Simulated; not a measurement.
## Calculated ¹⁷O NMR of the central transition for SnO

Cell: a COD entry, ions relaxed with PBE at fixed cell.

```
CELL_PARAMETERS angstrom
2.50000 -2.86000 0.00000
2.50000 2.86000 0.00000
0.00000 0.00000 11.12000
ATOMIC_POSITIONS crystal
Sn 0.00006 0.99994 0.98582
Sn 0.99994 0.00006 0.48582
Sn 0.49968 0.50032 0.27117
Sn 0.50032 0.49968 0.77117
O 0.99981 0.50000 0.37851
O 0.00019 0.50000 0.87851
O 0.50000 0.00019 0.37851
O 0.50000 0.99981 0.87851
```

Atom numbers follow the list; atoms alike are taken as one site, whose name carries the number of the first.

All values are calculated (DFT, r2SCAN, plane waves and PAW, scalar-relativistic, 500 eV cutoff, Γ-centred 8×8×3 k-points, Fermi–Dirac smearing 0.02 eV), not measured.

¹⁷O has I = 5/2 and Q = -25.58 mb (Pyykkö 2018); at 23.5 T its Larmor frequency is ν₀ = 135.7 MHz. Only the quadrupole interaction is simulated: positions count from each site's isotropic chemical shift, and J coupling is left out, as are shift anisotropy and dipolar coupling, which fast spinning averages.

(1) Give C_Q, η, the quadrupolar product P_Q = |C_Q|(1 + η²/3)^½, the second-order isotropic shift and the breadth of the pattern (fast magic-angle spinning) for each O site.

Answers

(1) 

```tsv
site	first shell	C_Q (MHz)	η	P_Q (MHz)	δ_QIS (ppm)	breadth (kHz)
O	4 Sn at 2.24 Å	3.28	0.40	3.37	-3.70	1.16
```

δ_QIS = −(ν_Q²/30ν₀²)[I(I+1) − 3/4](1 + η²/3) × 10⁶ ppm with ν_Q = 3|C_Q|/[2I(2I−1)]; it falls as 1/B₀² in ppm, and the breadth as 1/B₀ in kHz.

At this cell the r2SCAN pressure is -1.5 GPa (principal stresses up to 11 GPa in size), so it isn't the equilibrium cell of r2SCAN. The entry's cell may itself be off. The largest force is 0.5 eV/Å, so the atoms aren't at the calculated equilibrium and relaxing them would move these values. Without spin–orbit coupling (the program notes it for Sn) the gradients can shift by some per cent, and by up to a factor of two, as the program warns. The database positions were far from equilibrium, so the relaxed structure may not be the compound's real one.

Hardware: 1 thread of Intel Xeon 6975P-C (Granite Rapids) (x86_64; 16 cores open to the job, memory cap 3.0 GiB, no GPU), a shared host with a load of 0.5 a core. Wall time 44 s, CPU time 44 s, peak memory 0.82 GiB.
